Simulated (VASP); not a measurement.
# Settings for Sc: equation of state

Sc, P4/nmm (no. 129), 4 atoms in the cell. PBEsol; PAW potentials Sc_sv (PBE set). VASP 6.6.1.

Wanted: equilibrium volume within 1 %; bulk modulus within 5 %.

What the run is for: equation of state.

Caution: the series after EDIFF ran at its loose choice, so their scatter is partly unfinished convergence.

The series start from Plane-wave cutoff (eV): 290; Smearing width (eV): 0.07; k-point mesh: 7 × 7 × 11; Volumes: 5 from 0.92 to 1.08; Precision mode (PREC): Accurate; Electronic threshold (eV): 1e-6; Aspherical gradient terms in the spheres (LASPH): yes; Start of each volume: each volume from scratch. Each series keeps the choices made before it, and each single choice may use up half of a tolerance. Times cover all steps of a run.

## Plane-wave cutoff (eV)

| Plane-wave cutoff (eV) | Equilibrium volume (Å³/atom) | Bulk modulus (GPa) |
|---|---|---|
| 180 | 23.86 | 78.4 |
| 220 | 23.78 | 52.08 |
| 260 | 23.77 | 53.58 |
| 290 | 23.77 | 53.05 |
| 340 | 23.76 | 53.11 |
| 390 | 23.76 | 53.29 |
| 470 | 23.76 | 53.37 |
| 590 (reference) | 23.76 | 53.34 |

Chosen: 220, the loosest value from which every tighter one stays within half of the tolerance.

## Smearing width (eV)

| Smearing width (eV) | Equilibrium volume (Å³/atom) | Bulk modulus (GPa) | Time (s) |
|---|---|---|---|
| 0.3 | 23.83 | 52.72 | 111 |
| 0.2 | 23.81 | 52.59 | 92 |
| 0.15 | 23.8 | 52.4 | 62 |
| 0.1 | 23.79 | 52.01 | 48 |
| 0.07 | 23.78 | 52.08 | 45 |
| 0.04 (reference) | 23.77 | 52.64 | 43 |

Chosen: 0.3.

These runs use the 7 × 7 × 11 mesh, and narrower widths need denser meshes.

## k-point mesh

| k-point mesh | Equilibrium volume (Å³/atom) | Bulk modulus (GPa) | Time (s) |
|---|---|---|---|
| 2 × 2 × 4 | 23.89 | 34.83 | 13 |
| 3 × 3 × 5 | 23.76 | 56.53 | 31 |
| 4 × 4 × 6 | 23.79 | 55.68 | 64 |
| 5 × 5 × 7 | 23.86 | 55.84 | 59 |
| 6 × 6 × 9 | 23.83 | 55.56 | 107 |
| 7 × 7 × 11 | 23.83 | 52.72 | 111 |
| 8 × 8 × 13 (reference) | 23.82 | 54.46 | 179 |

Chosen: 8 × 8 × 13; the next looser run is off by more than half of the tolerance, so convergence isn't shown beyond this value.

## Volumes

| Volumes | Equilibrium volume (Å³/atom) | Bulk modulus (GPa) | Time (s) |
|---|---|---|---|
| 5 from 0.88 to 1.12 | 23.82 | 53.95 | 181 |
| 5 from 0.92 to 1.08 | 23.82 | 54.46 | 179 |
| 7 from 0.91 to 1.09 (reference) | 23.82 | 54.79 | 335 |

Chosen: 5 from 0.88 to 1.12.

## Precision mode (PREC)

| Precision mode (PREC) | Equilibrium volume (Å³/atom) | Bulk modulus (GPa) |
|---|---|---|
| SingleN | 23.7 | 54.9 |
| Normal | 23.81 | 54.18 |
| Accurate (reference) | 23.82 | 53.95 |

Chosen: Normal.

## Electronic threshold (eV)

| Electronic threshold (eV) | Equilibrium volume (Å³/atom) | Bulk modulus (GPa) |
|---|---|---|
| 0.001 | 23.81 | 54.27 |
| 0.0001 | 23.81 | 54.19 |
| 1e-5 | 23.81 | 54.17 |
| 1e-6 (reference) | 23.81 | 54.18 |
| 1e-7 | no result | no result |

Chosen: 0.001, the loosest value from which every tighter one stays within half of the tolerance (runs without a result left aside).

## Aspherical gradient terms in the spheres (LASPH)

| Aspherical gradient terms in the spheres (LASPH) | Equilibrium volume (Å³/atom) | Bulk modulus (GPa) |
|---|---|---|
| yes | 23.81 | 54.27 |
| no | 23.81 | 54.27 |

Chosen: yes.

## Start of each volume

| Start of each volume | Equilibrium volume (Å³/atom) | Bulk modulus (GPa) | Time (s) |
|---|---|---|---|
| each volume from scratch | 23.81 | 54.27 | 58 |
| orbitals of the volume before (WAVECAR) | 23.81 | 54.12 | 36 |

Chosen: orbitals of the volume before (WAVECAR), the fastest of those that stay within half of the tolerance.

## All choices together

| Input | Equilibrium volume (Å³/atom) | Bulk modulus (GPa) | Time (s) |
|---|---|---|---|
| the program's defaults (naive) | 23.93 | 66.56 | 8.8 |
| chosen settings | 23.81 | 54.12 | 36 |
| reference settings throughout | 23.78 | 53.75 | 466 |

The chosen settings stay within the tolerance of the reference run, but the reference itself isn't shown to be converged in: k-point mesh.

## The input

INCAR:
```
SYSTEM = Sc
  GGA = PS
  ISMEAR = 0
  SIGMA = 0.3
  LWAVE = .TRUE.
  LCHARG = .FALSE.
  ISIF = 2
  NSW = 0
  PREC = Normal
  LASPH = .TRUE.
  LREAL = .FALSE.
  ALGO = Normal
  EDIFF = 0.001
  NELM = 120
  GGA_COMPAT = .FALSE.
  ENCUT = 220
  KPAR = 8
```

KPOINTS:
```
Automatic mesh
0
Gamma
  8 8 13
  0 0 0
```

POSCAR.step1:
```
Sc
1.0
    5.1964634930      0.0000000000      0.0000000000
    0.0000000000      5.1964634930      0.0000000000
    0.0000000000      0.0000000000      3.2919028483
Sc
4
Direct
    0.0000000000      0.5000000000      0.4673360000
    0.5000000000      0.0000000000      0.5326640000
    0.0000000000      0.0000000000      0.0000000000
    0.5000000000      0.5000000000      0.0000000000
```

POSCAR.step2:
```
Sc
1.0
    5.3119780817      0.0000000000      0.0000000000
    0.0000000000      5.3119780817      0.0000000000
    0.0000000000      0.0000000000      3.3650800782
Sc
4
Direct
    0.0000000000      0.5000000000      0.4673360000
    0.5000000000      0.0000000000      0.5326640000
    0.0000000000      0.0000000000      0.0000000000
    0.5000000000      0.5000000000      0.0000000000
```

POSCAR.step3:
```
Sc
1.0
    5.4226760000      0.0000000000      0.0000000000
    0.0000000000      5.4226760000      0.0000000000
    0.0000000000      0.0000000000      3.4352060000
Sc
4
Direct
    0.0000000000      0.5000000000      0.4673360000
    0.5000000000      0.0000000000      0.5326640000
    0.0000000000      0.0000000000      0.0000000000
    0.5000000000      0.5000000000      0.0000000000
```

POSCAR.step4:
```
Sc
1.0
    5.5290299814      0.0000000000      0.0000000000
    0.0000000000      5.5290299814      0.0000000000
    0.0000000000      0.0000000000      3.5025800853
Sc
4
Direct
    0.0000000000      0.5000000000      0.4673360000
    0.5000000000      0.0000000000      0.5326640000
    0.0000000000      0.0000000000      0.0000000000
    0.5000000000      0.5000000000      0.0000000000
```

POSCAR.step5:
```
Sc
1.0
    5.6314426292      0.0000000000      0.0000000000
    0.0000000000      5.6314426292      0.0000000000
    0.0000000000      0.0000000000      3.5674573787
Sc
4
Direct
    0.0000000000      0.5000000000      0.4673360000
    0.5000000000      0.0000000000      0.5326640000
    0.0000000000      0.0000000000      0.0000000000
    0.5000000000      0.5000000000      0.0000000000
```

Commands (each step's output is kept before the next begins):
```
cat potpaw_PBE.64/Sc_sv/POTCAR > POTCAR
cp POSCAR.step1 POSCAR
mpirun -np 8 vasp_std > vasp.out
cp POSCAR.step2 POSCAR
mpirun -np 8 vasp_std > vasp.out
cp POSCAR.step3 POSCAR
mpirun -np 8 vasp_std > vasp.out
cp POSCAR.step4 POSCAR
mpirun -np 8 vasp_std > vasp.out
cp POSCAR.step5 POSCAR
mpirun -np 8 vasp_std > vasp.out
```

Limits: Every volume keeps the cell's shape and the atoms' fractional positions, so the modulus is that of a clamped cell, stiffer than the relaxed one, above all in layered crystals.

The chosen input took VASP 6.6.1 36 s on 8 cores (Intel Xeon Platinum 8259CL @ 2.50GHz (Skylake/Cascade Lake)), a shared host.

## An input that fails: cutoff far too low, on coarse grids (PREC = Low)

It runs to its end, but against the unchanged starting input it is off by 5.1 % in the equilibrium volume, 65 % in the bulk modulus.

Changes against the starting input:
```
(all steps)
- PREC = Accurate
- NELM = 120
- ENCUT = 290
+ PREC = Low
+ NELM = 99
+ ENCUT = 140
```
